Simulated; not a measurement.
**A plane-wave run on LiBi**

input.yaml

```yaml
crystal:
  lattice:
    - [3.553777, 0.0, 0.0]
    - [0.0, 3.553777, 0.0]
    - [0.0, 0.0, 3.553777]
  atoms:
    - { symbol: Bi, position: [0.0, 0.0, 0.0] }
    - { symbol: Li, position: [0.5, 0.5, 0.5] }
  symmetry: { tolerance: 0.0003 }
kpoints:
  mp_grid: { grid: [10, 10, 10], shift: [0, 0, 0] }
  band_path:
    path:
      - [0.0, 0.0, 0.0]
      - [0.0, 0.5, 0.0]
      - [0.5, 0.5, 0.0]
      - [0.0, 0.0, 0.0]
      - [0.5, 0.5, 0.5]
      - [0.0, 0.5, 0.0]
      - [0.5, 0.5, 0.5]
      - [0.5, 0.5, 0.0]
    npoints: 8
magnetization:
  noncollinear: true
  spin_orbit: true
scf:
  occupations: { method: fermi_dirac, width: 0.025 }
  lower_state_search: "off"
  max_iter: 200
hamiltonian:
  pseudopotentials: { kind: paw_fr }
  xc: lda
basis:
  ecutwfc: 420
  fft_grid_basis: typed
output:
  forces: true
  stress: true
  eigenvalues: true
  bader: true
  populations: true
  elf: true
  write_potential: true
  volumetric_format: npy
  dos:
    e_range: [-12, 8]
    de: 0.05
    projected: { site_lists: { Bi: [Bi], Li: [Li] } }
    method: { smearing: { sigma: 0.1, scheme: gaussian } }
checkpoint:
  read: saved_state
```

The run starts from an earlier solution of this cell. The state carries no moments; the state need not be the lowest.

Output (shortened):

```
Pseudopotentials: kind: paw_fr
Pseudopotential: Bi, paw_fr, valence charge 15, recommended cutoff 420 eV (normal), Bi.paw#standard-fr
Pseudopotential: Li, paw_fr, valence charge 3, recommended cutoff 420 eV (normal), Li.paw#standard-fr
Functional definition: SPW92
  exchange = slater_x
  correlation = pw_c
Crystal: 2 atoms, lattice volume = 44.882 Å³
Basis set: ecut = 420 eV, 895 PW (Γ)
Bands: 26, of which v1, the nominal top of the filled ones, is band 18 counted from 1 (17 counted from 0)
Symmetry: 48 space group operations + 48 with time reversal
Magnetic group: BNS 221.93 (UNI 1595), of the structure as read, at distance tolerance 1.1e-3 Å
k-points: 56 of 1000
Initial density: read from a saved state, or passed on in memory by an earlier SCF of this step, an earlier step, the calling program or the single point that the run made first
Functional: x = slater, c = lda
SCF iter   1: F=—  Δρ=1.54e-3  dr2=8.92e-4  dr2_m=0.00e0 (ungated)  |M|=0.00e0 ∫|m|=0.00e0 μB
SCF iter   2: F=—  Δρ=1.00e-3  dr2=3.61e-4  dr2_m=0.00e0 (ungated)  |M|=0.00e0 ∫|m|=0.00e0 μB
SCF iter   3: F=—  Δρ=1.31e-4  dr2=4.30e-6  dr2_m=0.00e0 (ungated)  |M|=0.00e0 ∫|m|=0.00e0 μB
SCF iter   4: F=—  Δρ=3.17e-5  dr2=1.57e-7  dr2_m=0.00e0 (ungated)  |M|=0.00e0 ∫|m|=0.00e0 μB
SCF iter   5: F=-12328.2698 eV  Δρ=4.13e-6  dr2=4.27e-9  dr2_m=0.00e0 (ungated)  |M|=0.00e0 ∫|m|=0.00e0 μB
Magnetization: |M| = 0.0000 μB,  M = (+0.0000, +0.0000, +0.0000) μB
Absolute magnetization: 0.0000 μB (∫|m|)
  site 0: m = (+0.0000, +0.0000, +0.0000) μB, |m| = 0.0000 μB  (R = 1.27 Å)
  site 1: m = (+0.0000, +0.0000, +0.0000) μB, |m| = 0.0000 μB  (R = 1.27 Å)
Free energy (F): -12328.2698 eV
Harris-Foulkes:  -12328.2698 eV  (|F-HF|=1.94e-9)
Internal energy: -12328.2687 eV  (E = F + TS)
E sigma→0 (E₀):  -12328.2693 eV
Entropy (-TS):   -0.0011 eV (-0.555 meV/atom)
Fermi energy:    8.8136 eV
--- Stress (GPa, compression-positive) ---
       -0.6433       0.0000       0.0000
        0.0000      -0.6433       0.0000
        0.0000       0.0000      -0.6433
  P = ⅓ Tr σ = -0.6433 GPa (-6.433 kbar)
--- Löwdin populations: 2 sites ---
  site symbol       q [e]
     0     Bi     15.5425
     1     Li      2.3538
  spilling = 0.0058 (of n_electrons = 18.0000)
--- Bader charges: 2 sites ---
  site symbol  charge [e]  shift [e]  m_x [muB]  m_y [muB]  m_z [muB]
     0     Bi     -0.8406     0.0006     0.0000     0.0000     0.0000
     1     Li      0.8406     0.0006     0.0000     0.0000     0.0000
```

Origin: a known structure type with other elements, at an estimated volume, so it need not be a known compound.

The run behind this (2 atoms in its input) took 16 s on 2 threads (processor not recorded). The program was a development build.
